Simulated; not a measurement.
# Cu2O: the band gap up the ladder of functionals

One table from this session's results is given with a row withheld; the runs are named, their logs left out.

The runs shown are made with an electronic-structure code. PAW datasets, plane waves. The calculation is spin-unpolarised, and the structure need not be a phase that has been made.

## The cell

The cell was relaxed beforehand with r2SCAN.

The symmetry is Fm-3m (No. 225, cubic); conventional cell a = 5.093 Å, 11.01 Å³ an atom. O has 8 Cu at 2.21 Å; Cu has 4 O at 2.21 Å.

As a file:

Space group Fm-3m (No. 225). a = 5.093 Å, b = 5.093 Å, c = 5.093 Å, α = 90.00°, β = 90.00°, γ = 90.00°
| atom | site | symmetry | x | y | z |
| --- | --- | --- | --- | --- | --- |
| O | 4a | m-3m | 0.0000 | 0.0000 | 0.0000 |
| Cu | 8c | -43m | 0.2500 | 0.7500 | 0.7500 |

Set-up of the first run:

Input file input.yaml:

```yaml
crystal:
  lattice:
    - [0.0, 2.5462829322, 2.5462829322]
    - [2.5462829322, 0.0, 2.5462829322]
    - [2.5462829322, 2.5462829322, 0.0]
  atoms:
    - { symbol: O, position: [0.0, 0.0, 0.0] }
    - { symbol: Cu, position: [0.25, 0.25, 0.25] }
    - { symbol: Cu, position: [0.75, 0.75, 0.75] }
kpoints:
  mp_grid: { grid: [8, 8, 8] }
  band_path:
    path:
      - [[0.0, 0.0, 0.0], [0.5, -7.441598314667e-35, 0.5], [0.625, 0.25, 0.625]]
      - [[0.375, 0.375, 0.75], [0.0, 0.0, 0.0], [0.5, 0.5, 0.5], [0.5, 0.25, 0.75], [0.5, -7.441598314667e-35, 0.5]]
    npoints: 10
hamiltonian:
  xc: pbe
scf:
  occupations: { method: fermi_dirac, width: 0.02 }
  n_extra_bands: 4
output:
  forces: true
  stress: true
  eigenvalues: true
```

Launch:

```bash
> dft run input.yaml --threads 2 --pin off --max-ram 2211MiB --backend cpu --events-out ev --progress --plain --runs-dir out
```

Among the steps run: PBE band path; r2SCAN; HSE06; PBE0; LDA.

One table of the session follows, with a row left open; its other results are not shown here.

| level | gap (eV) |
| --- | --- |
| PBE | -0.17 |
| r2SCAN | ? |
| HSE06 | 0.00 |
| PBE0 | 0.00 |
| LDA | -0.17 |

Q: Estimate the row for r2SCAN from the others.

**Answer.** gap (eV): -0.13. In the column «gap (eV)» it lies between LDA (-0.17) and HSE06 (0.00).

Meshes: PBE 8×8×8, r2SCAN 8×8×8, HSE06 6×6×6, PBE0 6×6×6, LDA 8×8×8.

Caveats from the session: Warnings in the runs' records: stress exchange threshold loose, stress scf threshold loose, filled band counts differ across k points.

Wall time of the runs with 3 atoms in the input: LDA single point, 1.7 s; PBE band structure, 1.9 s; r2SCAN single point, 3.5 s; PBE0 single point, 36 s; HSE06 single point, 73 s. They ran on 2 threads of Arm Neoverse V1. The times give a sense of scale, and aren't a controlled comparison. The hosts were shared, and the program was a development build.
